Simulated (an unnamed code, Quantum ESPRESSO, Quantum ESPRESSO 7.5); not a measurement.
# C4 chain between two W chains: ballistic transmission

Aim: the zero-bias transmission with pwcond for this junction: C4 chain between two W chains.

Program: Quantum ESPRESSO 7.5. Level of theory: plane-wave DFT, LDA, JTH PAW pseudopotentials (cross-check by the unnamed code with PAW datasets). Results are calculated unless marked as measured.

### 1. The starting structure

The cell holds 18 atoms: 14 W and 4 C. Its edges and angles: a = 7.500 Å, b = 7.500 Å, c = 36.546 Å, α = 90.0°, β = 90.0°, γ = 90.0°. Regions: left lead, 7 atoms (7 W); channel, 4 atoms (4 C); right lead, 7 atoms (7 W). Vacuum lies along a and b. The structure is stacked along c, and the current runs across the ab planes.

### 2. Self-consistent run

One periodic cell holds a stretch of lead, the junction and more lead; the atoms stay as built.

File scf.in:

```
&control
  prefix = 'scf'
  outdir = './out'
  pseudo_dir = './pseudo'
  calculation = 'scf'
  tprnfor = .true.
/
&system
  ibrav = 0
  nat = 18
  ntyp = 2
  ecutwfc = 45
  ecutrho = 360
  occupations = 'smearing'
  smearing = 'mv'
  degauss = 0.01
/
&electrons
  conv_thr = 1e-07
  mixing_beta = 0.25
  electron_maxstep = 120
  mixing_mode = 'local-TF'
/
ATOMIC_SPECIES
  W   183.8400  W.LDA_PW-JTH.UPF
  C   12.0110  C.LDA_PW-JTH.UPF
CELL_PARAMETERS angstrom
  7.50000000000000 0.00000000000000 0.00000000000000
  0.00000000000000 7.50000000000000 0.00000000000000
  0.00000000000000 0.00000000000000 36.54580000000000
ATOMIC_POSITIONS crystal
  W   0.500000000000 0.500000000000 0.000000000000
  W   0.500000000000 0.500000000000 0.061566582206
  W   0.500000000000 0.500000000000 0.123133164413
  W   0.500000000000 0.500000000000 0.184699746619
  W   0.500000000000 0.500000000000 0.246266328826
  W   0.500000000000 0.500000000000 0.307832911032
  W   0.500000000000 0.500000000000 0.369399493239
  C   0.500000000000 0.500000000000 0.417227150589
  C   0.500000000000 0.500000000000 0.450883548862
  C   0.500000000000 0.500000000000 0.487549868932
  C   0.500000000000 0.500000000000 0.521206267204
  W   0.500000000000 0.500000000000 0.569033924555
  W   0.500000000000 0.500000000000 0.630600506761
  W   0.500000000000 0.500000000000 0.692167088968
  W   0.500000000000 0.500000000000 0.753733671174
  W   0.500000000000 0.500000000000 0.815300253381
  W   0.500000000000 0.500000000000 0.876866835587
  W   0.500000000000 0.500000000000 0.938433417794
K_POINTS automatic
  1 1 3 0 0 0
```

The run is started by

```console
$ OMP_NUM_THREADS=1 mpirun -n 4 pw.x -nk 1 -in scf.in > scf.out
```

The log of the run:

```text
Program PWSCF v.7.5 starts
[citation notice left out]

     Parallel version (MPI & OpenMP), running on       4 processor cores
     Number of MPI processes:                 4
     Threads/MPI process:                     1

     MPI processes distributed on     1 nodes
[...]
Current dimensions of program PWSCF are:
     Max number of different atomic species (ntypx) = 10
     Max number of k-points (npk) =  40000
     Max angular momentum in pseudopotentials (lmaxx) =  4
     file W.LDA_PW-JTH.UPF: wavefunction(s)  5S 6S 5P 6P 5D 0D renormalized
     file C.LDA_PW-JTH.UPF: wavefunction(s)  0S 2P 0P renormalized
     Message from routine setup:
     using ibrav=0 with symmetry is DISCOURAGED, use correct ibrav instead

     R & G space division:  proc/nbgrp/npool/nimage =       4
     Subspace diagonalization in iterative solution of the eigenvalue problem:
     a serial algorithm will be used

     Parallelization info
     --------------------
     sticks:   dense  smooth     PW     G-vecs:    dense   smooth      PW
     Min        1438     719    181               400072   141451   17911
     Max        1439     720    182               400087   141462   17920
     Sum        5753    2877    725              1600313   565827   71657

     Using Slab Decomposition

     bravais-lattice index     =            0
     lattice parameter (alat)  =      14.1729  a.u.
     unit-cell volume          =   13872.5597 (a.u.)^3
     number of atoms/cell      =           18
     number of atomic types    =            2
     number of electrons       =       212.00
     number of Kohn-Sham states=          127
     kinetic-energy cutoff     =      45.0000  Ry
     charge density cutoff     =     360.0000  Ry
     scf convergence threshold =      1.0E-07
     mixing beta               =       0.2500
     number of iterations used =            8  local-TF  mixing
     Exchange-correlation= SLA PW NOGX NOGC
                           (   1   4   0   0   0   0   0)

     celldm(1)=  14.172946  celldm(2)=   0.000000  celldm(3)=   0.000000
     celldm(4)=   0.000000  celldm(5)=   0.000000  celldm(6)=   0.000000

     crystal axes: (cart. coord. in units of alat)
               a(1) = (   1.000000   0.000000   0.000000 )
               a(2) = (   0.000000   1.000000   0.000000 )
               a(3) = (   0.000000   0.000000   4.872773 )

     reciprocal axes: (cart. coord. in units 2 pi/alat)
               b(1) = (  1.000000  0.000000  0.000000 )
               b(2) = (  0.000000  1.000000  0.000000 )
               b(3) = (  0.000000  0.000000  0.205222 )

     PseudoPot. # 1 for W  read from file:
     ./pseudo/W.LDA_PW-JTH.UPF
     Pseudo is Projector augmented-wave + core cor, Zval = 14.0
     Generated using ATOMPAW code
     Shape of augmentation charge: BESSEL
     Using radial grid of 1121 points,  6 beta functions with:
                l(1) =   0
                l(2) =   0
                l(3) =   1
                l(4) =   1
                l(5) =   2
                l(6) =   2
     Q(r) pseudized with 0 coefficients

     PseudoPot. # 2 for C  read from file:
     ./pseudo/C.LDA_PW-JTH.UPF
     Pseudo is Projector augmented-wave + core cor, Zval =  4.0
     Generated using ATOMPAW code
     Shape of augmentation charge: SINC**2
     Using radial grid of  920 points,  4 beta functions with:
                l(1) =   0
                l(2) =   0
                l(3) =   1
                l(4) =   1
     Q(r) pseudized with 0 coefficients

     atomic species   valence    mass     pseudopotential
     W                14.00   183.84000     W ( 1.00)
     C                 4.00    12.01100     C ( 1.00)

      8 Sym. Ops. (no inversion) found

   Cartesian axes

     site n.     atom                  positions (alat units)
         1        W      tau(   1) = (   0.5000000   0.5000000   0.0000000  )
         2        W      tau(   2) = (   0.5000000   0.5000000   0.3000000  )
         3        W      tau(   3) = (   0.5000000   0.5000000   0.6000000  )
         4        W      tau(   4) = (   0.5000000   0.5000000   0.9000000  )
         5        W      tau(   5) = (   0.5000000   0.5000000   1.2000000  )
         6        W      tau(   6) = (   0.5000000   0.5000000   1.5000000  )
         7        W      tau(   7) = (   0.5000000   0.5000000   1.8000000  )
         8        C      tau(   8) = (   0.5000000   0.5000000   2.0330533  )
         9        C      tau(   9) = (   0.5000000   0.5000000   2.1970533  )
        10        C      tau(  10) = (   0.5000000   0.5000000   2.3757200  )
        11        C      tau(  11) = (   0.5000000   0.5000000   2.5397200  )
        12        W      tau(  12) = (   0.5000000   0.5000000   2.7727733  )
        13        W      tau(  13) = (   0.5000000   0.5000000   3.0727733  )
        14        W      tau(  14) = (   0.5000000   0.5000000   3.3727733  )
        15        W      tau(  15) = (   0.5000000   0.5000000   3.6727733  )
        16        W      tau(  16) = (   0.5000000   0.5000000   3.9727733  )
        17        W      tau(  17) = (   0.5000000   0.5000000   4.2727733  )
        18        W      tau(  18) = (   0.5000000   0.5000000   4.5727733  )

     number of k points=     2  Marzari-Vanderbilt smearing, width (Ry)=  0.0100
                       cart. coord. in units 2pi/alat
        k(    1) = (   0.0000000   0.0000000   0.0000000), wk =   0.6666667
        k(    2) = (   0.0000000   0.0000000   0.0684073), wk =   1.3333333

     Dense  grid:  1600313 G-vectors     FFT dimensions: (  90,  90, 432)

     Smooth grid:   565827 G-vectors     FFT dimensions: (  64,  64, 300)

     Estimated max dynamical RAM per process >       1.76 GB

     Estimated total dynamical RAM >       7.04 GB

     Check: negative core charge=   -0.000007

     Initial potential from superposition of free atoms

     starting charge     211.9935, renormalised to     212.0000

     negative rho (up, down):  4.820E-06 0.000E+00
     Starting wfcs are  284 randomized atomic wfcs
     Checking if some PAW data can be deallocated...

     total cpu time spent up to now is       10.0 secs

     per-process dynamical memory:   359.2 Mb

     Self-consistent Calculation

     iteration #  1     ecut=    45.00 Ry     beta= 0.25
     Davidson diagonalization with overlap
     ethr =  1.00E-02,  avg # of iterations =  2.0

     negative rho (up, down):  4.382E-08 0.000E+00

     total cpu time spent up to now is       23.4 secs

     total energy              =  -10446.02159865 Ry
     estimated scf accuracy    <       5.31232481 Ry

[...]
total energy              =  -10445.33404347 Ry
     estimated scf accuracy    <       0.00117155 Ry

     iteration # 12     ecut=    45.00 Ry     beta= 0.25
[...]
total energy              =  -10445.33427893 Ry
     estimated scf accuracy    <       0.00035098 Ry

     iteration # 13     ecut=    45.00 Ry     beta= 0.25
[...]
total energy              =  -10445.33439259 Ry
     estimated scf accuracy    <       0.00012010 Ry

     iteration # 14     ecut=    45.00 Ry     beta= 0.25
[...]
total energy              =  -10445.33440752 Ry
     estimated scf accuracy    <       0.00010504 Ry

[...]
iteration # 17     ecut=    45.00 Ry     beta= 0.25
[...]
negative rho (up, down):  4.378E-07 0.000E+00

[...]
total energy              =  -10445.33445732 Ry
     estimated scf accuracy    <       0.00000821 Ry

     iteration # 18     ecut=    45.00 Ry     beta= 0.25
[...]
negative rho (up, down):  1.165E-06 0.000E+00

[...]
total energy              =  -10445.33445831 Ry
     estimated scf accuracy    <       0.00000277 Ry

     iteration # 19     ecut=    45.00 Ry     beta= 0.25
[...]
negative rho (up, down):  3.874E-06 0.000E+00

[...]
total energy              =  -10445.33445867 Ry
     estimated scf accuracy    <       0.00000198 Ry

     iteration # 20     ecut=    45.00 Ry     beta= 0.25
[...]
negative rho (up, down):  4.488E-06 0.000E+00

[...]
total energy              =  -10445.33445882 Ry
     estimated scf accuracy    <       0.00000038 Ry

     iteration # 21     ecut=    45.00 Ry     beta= 0.25
[...]
negative rho (up, down):  3.686E-06 0.000E+00

[...]
total energy              =  -10445.33445888 Ry
     estimated scf accuracy    <       0.00000062 Ry

     iteration # 22     ecut=    45.00 Ry     beta= 0.25
[...]
negative rho (up, down):  3.352E-06 0.000E+00

[...]
total energy              =  -10445.33445890 Ry
     estimated scf accuracy    <       0.00000016 Ry

     iteration # 23     ecut=    45.00 Ry     beta= 0.25
[...]
negative rho (up, down):  3.400E-06 0.000E+00

[...]
total energy              =  -10445.33445891 Ry
     estimated scf accuracy    <       0.00000023 Ry

     iteration # 24     ecut=    45.00 Ry     beta= 0.25
[...]
negative rho (up, down):  3.231E-06 0.000E+00

[...]
End of self-consistent calculation

          k = 0.0000 0.0000 0.0000 ( 70639 PWs)   bands (ev):

   -75.9639 -75.9537 -75.9380 -75.9114 -75.8727 -75.8337 -75.7375 -75.6916
   -75.6523 -75.5585 -75.5137 -75.4765 -75.4437 -75.4281 -42.1190 -42.0077
   -41.8309 -41.5869 -41.2811 -40.9312 -40.4510 -40.1733 -40.1733 -40.1645
   -40.1645 -40.1480 -40.1480 -40.1182 -40.1182 -40.0784 -40.0784 -40.0370
   -40.0370 -40.0180 -39.9516 -39.9516 -39.8868 -39.8868 -39.8249 -39.8249
   -39.7370 -39.7370 -39.6879 -39.6879 -39.6478 -39.6478 -39.6321 -39.6170
   -39.6170 -39.6017 -39.6017 -39.1670 -38.7542 -38.3993 -38.1235 -37.9551
   -17.2197 -15.6711 -12.7071  -8.6992  -8.4455  -7.0802  -6.7059  -6.7059
    -6.5343  -5.7020  -5.5335  -5.5335  -5.3587  -5.3587  -5.0555  -5.0555
    -4.9056  -4.9056  -4.7340  -4.2780  -4.2780  -4.2251  -4.1152  -4.0984
    -4.0984  -3.9554  -3.7811  -3.6762  -3.2754  -3.2164  -3.2164  -3.1659
    -3.0347  -3.0347  -2.7807  -2.7051  -2.6799  -2.6331  -2.6086  -2.5269
    -2.5217  -2.4981  -2.3699  -2.3477  -2.1803  -2.1596  -2.0042  -1.9781
    -1.9601  -1.9499  -1.9499  -1.9031  -1.8320  -1.8320  -1.7441  -1.7276
    -1.4719  -1.4599  -1.4578  -1.1846  -1.1733  -1.0221  -0.8933  -0.8838
    -0.7613  -0.7613  -0.6914  -0.6914  -0.6345  -0.6272  -0.4925

          k = 0.0000 0.0000 0.0684 ( 70704 PWs)   bands (ev):

   -75.9639 -75.9537 -75.9380 -75.9114 -75.8727 -75.8337 -75.7375 -75.6916
   -75.6523 -75.5585 -75.5137 -75.4765 -75.4437 -75.4282 -42.1190 -42.0077
   -41.8309 -41.5869 -41.2811 -40.9312 -40.4510 -40.1733 -40.1733 -40.1645
   -40.1645 -40.1481 -40.1481 -40.1182 -40.1182 -40.0784 -40.0784 -40.0370
   -40.0370 -40.0181 -39.9516 -39.9516 -39.8868 -39.8868 -39.8249 -39.8249
   -39.7370 -39.7370 -39.6879 -39.6879 -39.6478 -39.6478 -39.6321 -39.6170
   -39.6170 -39.6018 -39.6018 -39.1670 -38.7542 -38.3993 -38.1235 -37.9551
   -17.2197 -15.6711 -12.7071  -8.6996  -8.4448  -7.0848  -6.7059  -6.7059
    -6.5236  -5.7153  -5.5397  -5.5397  -5.3225  -5.3225  -5.1528  -5.1528
    -4.7685  -4.7685  -4.7213  -4.4723  -4.4723  -4.2251  -4.1148  -3.9554
    -3.8672  -3.8672  -3.7875  -3.6745  -3.4975  -3.4975  -3.2741  -3.1730
    -2.7846  -2.7349  -2.7349  -2.7051  -2.6798  -2.6332  -2.6086  -2.5250
    -2.5216  -2.4981  -2.3700  -2.3478  -2.2952  -2.2952  -2.1802  -2.1596
    -2.0039  -1.9782  -1.9602  -1.8887  -1.7439  -1.7275  -1.4833  -1.4833
    -1.4721  -1.4609  -1.4579  -1.1844  -1.1732  -1.0820  -1.0820  -1.0240
    -0.8936  -0.8839  -0.6343  -0.6271  -0.5052  -0.4818  -0.4198

     the Fermi energy is    -1.9353 ev

!    total energy              =  -10445.33445886 Ry
     total all-electron energy =    -10445.334459 Ry
     estimated scf accuracy    <       0.00000008 Ry
     smearing contrib. (-TS)   =      -0.00740256 Ry
     internal energy E=F+TS    =  -10445.32705630 Ry

     The total energy is F=E-TS. E is the sum of the following terms:
     one-electron contribution =   -2802.24498121 Ry
     hartree contribution      =    1452.10800754 Ry
     xc contribution           =    -406.98469646 Ry
     ewald contribution        =    -206.33536685 Ry
     one-center paw contrib.   =   -8481.87001932 Ry

     convergence has been achieved in  24 iterations

     negative rho (up, down):  3.231E-06 0.000E+00

     Forces acting on atoms (cartesian axes, Ry/au):

     atom    1 type  1   force =     0.00000000    0.00000000   -0.00690469
     atom    2 type  1   force =     0.00000000    0.00000000    0.00150271
     atom    3 type  1   force =     0.00000000    0.00000000    0.00801984
     atom    4 type  1   force =     0.00000000    0.00000000   -0.00387215
     atom    5 type  1   force =     0.00000000    0.00000000   -0.01371626
     atom    6 type  1   force =     0.00000000    0.00000000    0.06415833
     atom    7 type  1   force =     0.00000000    0.00000000   -0.29433576
     atom    8 type  2   force =     0.00000000    0.00000000    0.11140330
     atom    9 type  2   force =     0.00000000    0.00000000    0.22519356
     atom   10 type  2   force =     0.00000000    0.00000000   -0.22518757
     atom   11 type  2   force =     0.00000000    0.00000000   -0.11139120
     atom   12 type  1   force =     0.00000000    0.00000000    0.29443275
     atom   13 type  1   force =     0.00000000    0.00000000   -0.06416125
     atom   14 type  1   force =     0.00000000    0.00000000    0.01375138
     atom   15 type  1   force =     0.00000000    0.00000000    0.00385133
     atom   16 type  1   force =     0.00000000    0.00000000   -0.00804584
     atom   17 type  1   force =     0.00000000    0.00000000   -0.00154831
     atom   18 type  1   force =     0.00000000    0.00000000    0.00684983

     Total force =     0.555367     Total SCF correction =     0.000810

[...]
=------------------------------------------------------------------------------=
   JOB DONE.
=------------------------------------------------------------------------------=
```

Elapsed: 5.5 min, on 4 MPI ranks of Arm Neoverse V2, shared host; peak memory 6.5 GiB.

This step gave:

```
free energy  : -142116.0152 eV
Fermi energy : -1.935 eV
```

The program's own clock; routines nest. Time by routine:

| routine | wall time (s) | calls |
| --- | --- | --- |
| PWSCF | 327 | 1 |
| electrons | 312.4 | 1 |
| c_bands | 197.1 | 24 |
| cegterg | 193 | 48 |
| h_psi | 98.27 | 214 |
| sum_band | 61.35 | 24 |
| fftw | 55.79 | 33832 |
| vloc_psi | 51.89 | 214 |
| newd | 36.24 | 25 |
| calbec | 34.13 | 270 |
| h_psi:calbec | 22.67 | 214 |
| add_vuspsi | 22.45 | 214 |
| s_psi | 22.43 | 214 |
| mix_rho | 13.85 | 24 |

The run needed 24 iterations to bring the estimated error under 1e-07 Ry; the largest force on any atom, held or free, is 7.57 eV/Å.

[end of part 1 of 4]

[Logs are printed without paths, hosts, clocks, repeated set-up lines and the standing remarks that a program may print on its own settings, such as how far it seeks lower states.]

[Hosts, paths, dates, database ids (printed as entryN), source tags and the programs' standing remarks are cut or masked in the printed files.]

[Maps of the electrostatic potential energy from the unnamed code leave out the sawtooth potential of an applied field or a dipole correction, so their vacuum need not be flat; planar profiles and work functions include it.]
